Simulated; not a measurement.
# Se started on an As site in zincblende GaAs, 64 atoms, charge +1

All numbers come from an electronic-structure code (PAW, plane waves, no spin–orbit coupling) at the single k point (¼, ¼, ¼) without its symmetry partners. The atoms were relaxed with PBEsol in a fixed cell; other functionals are single points on those atoms unless said otherwise. The valence top and gap of the host come from its small cell on a dense mesh, with the band extrema sought between the mesh points, lined up by the mean potential, PBEsol gap 0.42 eV, r²SCAN gap 0.99 eV. The charge correction uses an assumed dielectric constant of 12.9.

Relaxed structure:

```
CELL_PARAMETERS angstrom
11.32000 0.00000 0.00000
0.00000 11.32000 0.00000
0.00000 0.00000 11.32000
ATOMIC_POSITIONS crystal
Ga 0.00010 0.00055 0.00046
Ga 0.00004 0.00042 0.49956
Ga 0.00005 0.49971 0.00034
Ga 0.00067 0.50013 0.50005
Ga 0.49927 0.00045 0.00037
Ga 0.49976 0.00100 0.50008
Ga 0.49973 0.50016 0.00097
Ga 0.49453 0.49494 0.49479
Ga 0.24959 0.25006 0.00013
Ga 0.24933 0.24972 0.49939
Ga 0.24976 0.75063 0.00044
Ga 0.24875 0.74996 0.50018
Ga 0.75018 0.25020 0.00041
Ga 0.74952 0.24916 0.50014
Ga 0.75007 0.75053 0.00165
Ga 0.75517 0.75554 0.49541
Ga 0.24962 0.00030 0.24994
Ga 0.24979 0.00052 0.75052
Ga 0.24933 0.49941 0.24966
Ga 0.24872 0.50028 0.74983
Ga 0.75021 0.00049 0.25015
Ga 0.75009 0.00177 0.75036
Ga 0.74955 0.50026 0.24902
Ga 0.75525 0.49544 0.75558
Ga 0.99982 0.25005 0.24991
Ga 0.00005 0.25021 0.75052
Ga 0.00005 0.75063 0.25016
Ga 0.00130 0.75056 0.75042
Ga 0.49899 0.24971 0.24968
Ga 0.49981 0.24916 0.74987
Ga 0.49983 0.75000 0.24907
Ga 0.49497 0.75566 0.75564
As 0.12486 0.12530 0.12517
As 0.12470 0.12513 0.62521
As 0.12470 0.62530 0.12510
As 0.12452 0.62514 0.62503
As 0.62487 0.12513 0.12509
As 0.62468 0.12499 0.62502
As 0.62468 0.62515 0.12487
As 0.37456 0.37495 0.12487
As 0.37403 0.37445 0.62616
As 0.37473 0.87528 0.12516
As 0.37422 0.87541 0.62373
As 0.87484 0.37516 0.12513
As 0.87499 0.37464 0.62371
As 0.87519 0.87561 0.12548
As 0.87550 0.87594 0.62698
As 0.37457 0.12493 0.37492
As 0.37473 0.12527 0.87516
As 0.37402 0.62628 0.37434
As 0.37418 0.62380 0.87537
As 0.87484 0.12528 0.37506
As 0.87517 0.12555 0.87552
As 0.87499 0.62377 0.37457
As 0.87552 0.62714 0.87585
As 0.12456 0.37495 0.37488
As 0.12484 0.37517 0.87512
As 0.12487 0.87526 0.37505
As 0.12514 0.87563 0.87553
As 0.62586 0.37445 0.37431
As 0.62339 0.37463 0.87533
As 0.62340 0.87540 0.37456
As 0.62670 0.87597 0.87583
Se 0.62400 0.62445 0.62438
```

Chemical potentials μ are those of reference phases of the elements at zero temperature by the same functional (the usual solids, diamond for C, grey Sn, and the molecules H2, N2, O2, F2, Cl2, Br2 and S8).

| functional | E(defect) − E(host) − Σ nμ + q·E_VBM (eV) | monopole (eV) | alignment (eV) | formation energy at E_F = VBM (eV) | moment (μB) | wall time, shared host |
| --- | --- | --- | --- | --- | --- | --- |
| PBEsol | -0.64 | 0.14 | -0.01 | -0.51 | 0 (no spin) | 5.4 s on NVIDIA GB200 (relaxation) |

Question: Estimate the formation energy and moment that r²SCAN gives on these atoms.

Answer: -0.62 eV at E_F = VBM (-0.75 eV before the monopole term 0.14 eV and the alignment -0.01 eV), moment 0 (no spin).

Question: How does the monopole term follow by hand for this cubic cell?

Answer: q²·α·e²/(4πε₀)/(2εL) with the Madelung constant α = 2.837 and e²/4πε₀ = 14.40 eV·Å: 1 × 2.837 × 14.40 / (2 × 12.9 × 11.320) = 0.14 eV.

r²SCAN one-electron levels near the gap (the ten most localised at most), from the host's valence top, not corrected for the charge's images:

| level (eV) | spin | filling | atoms sharing it | element of the atom with most weight |
| --- | --- | --- | --- | --- |
| -0.27 | both | 2.00 | 51.8 | spread |
| -0.27 | both | 2.00 | 51.8 | spread |

All elements are taken at their own reference at once; growth conditions shift these energies, within the limits that competing phases set.

One k point and a cell of this size can leave errors of several tenths of an eV in such numbers.

Se stays on the arsenic site, with its four gallium neighbours pushed outward almost evenly. Selenium has one valence electron more than arsenic, so Se⁺ is isoelectronic with the atom it replaces and can keep four two-electron bonds. The outward shift probably reflects weaker, more polar Ga–Se bonding and the repulsion between the positive centre and the surrounding cations.

The negative formation energies, -0.51 eV in PBEsol and -0.62 eV in r²SCAN, apply with the Fermi level at the valence top, where giving up the donor electron is most favourable. The cost rises as the Fermi level does, so easy incorporation in n-type material does not follow. The listed valence states are spread over the cell and show no selenium-centred deep level. This fits the well-known shallow donor, but without the neutral and negative states neither its ionisation level nor a DX-type distortion is tested. Competition from gallium selenides, which would cap the selenium chemical potential and raise the formation energy, is also left open.
